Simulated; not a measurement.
**Structures of ReP3: which is lowest?**

Plane-wave DFT with scalar-relativistic PAW potentials, cutoff 420 eV, Γ-centred meshes chosen by cell and gap, Gaussian smearing with energies taken to zero width. Every cell was relaxed (cell and atoms) in a run of its own, within the symmetry of its start. Functional: PBE.

Relaxed structures (starts from databases or built by putting these elements on another compound's sites):
A. Pm-3m, 4 atoms in the computed cell, a = 4.649 Å; sites (symmetry × multiplicity) Re m-3m × 1, P 4/mm.m × 3; start: built
B. P6_3/mcm, 8 atoms in the computed cell, a = 5.380 Å, c = 5.319 Å; sites (symmetry × multiplicity) Re -3.m × 2, P m2m × 6; start: built
C. P6_3/mmc, 8 atoms in the computed cell, a = 4.280 Å, c = 7.468 Å; sites (symmetry × multiplicity) Re -6m2 × 2, P -6m2 × 2 + 3m. × 4; start: built

Task: Rank them by energy. Could pressure change the order?

Result:
```csv
structure,group,E − E(lowest) (meV/atom),V (Å³/atom),gap on mesh (eV)
C,P6_3/mmc,0.0,14.81,0.00
B,P6_3/mcm,185,16.67,0.00
A,Pm-3m,489,25.12,0.00
```

C is lowest, 185 meV/atom under B. The lowest is also the densest of these, so pressure wouldn't bring one of the others in at first order. Other structures may lie lower than all of these, and vibrations aren't counted.

Spin-orbit coupling is left out, which matters for the bands of heavy elements.

Timing: 3 timed runs behind this (PBE cell relaxation; inputs of 4 to 8 atoms) took 20 s to 2.4 min of wall time each, on one thread of Arm Neoverse V1. Launch command: `dft run input.yaml --threads 1 --pin off --max-ram 2560MiB --backend cpu --events-out ev --progress --plain --runs-dir out`. The hosts were shared, and the program was a development build.
